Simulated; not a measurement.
Computed with DFT PBE, scalar-relativistic, plane waves, PAW. Settings: cutoff 420 eV, Γ-centred meshes spaced at most about 0.3 Å⁻¹, and about 0.25 Å⁻¹ or finer for metals (2π included), Gaussian smearing. Spin is collinear.

Each guess is relaxed in cell and atoms at zero pressure, on a coarse mesh first where it starts far from rest and then on a converged one. The steps can't lower the symmetry of the start, but it can rise. Energies are static (0 K, no zero-point motion).

Two unrelaxed guesses for GdP:

A. (collinear spin from parallel moments)

```xyz
2
Lattice="-2.2980 2.2980 2.2655 2.2980 -2.2980 2.2655 2.2980 2.2980 -2.2655" Properties=species:S:1:pos:R:3 pbc="T T T"
Gd    0.0000    0.0000    0.0000
P     0.0000    0.0000    2.2655
```

B. (collinear spin from parallel moments)

```xyz
2
Lattice="3.6919 0.0000 0.0000 0.0000 3.6919 0.0000 0.0000 0.0000 3.6919" Properties=species:S:1:pos:R:3 pbc="T T T"
Gd    1.8459    1.8459    1.8459
P     0.0000    0.0000    0.0000
```

Question: Where do they end, and which end is lower?

Answer: A ends lower, by 0.48 eV/atom. A: I4/mmm at 23.9 Å³/atom → Fm-3m (rock salt type) at 23.6 Å³/atom; B: Pm-3m at 25.2 Å³/atom → Pm-3m (caesium chloride type) at 21.5 Å³/atom. Counting P atoms around Gd (those within 1.25 times the shortest such distance or 1.15 times the sum of covalent radii), the end of A has Gd 6 and the end of B has Gd 8. End of A. Conventional cell: a = 5.733 Å. Gd is surrounded by 6 P at 2.87 Å; P is surrounded by 6 Gd at 2.87 Å. End of B. Conventional cell: a = 3.501 Å. Gd has 8 P at 3.03 Å and 6 Gd at 3.50 Å; P is surrounded by 8 Gd at 3.03 Å and 6 P at 3.50 Å.

Ends held by symmetry can be saddle points. The 4f shell of Gd is treated without a Hubbard U, which places its levels poorly. Another magnetic order may lie lower.
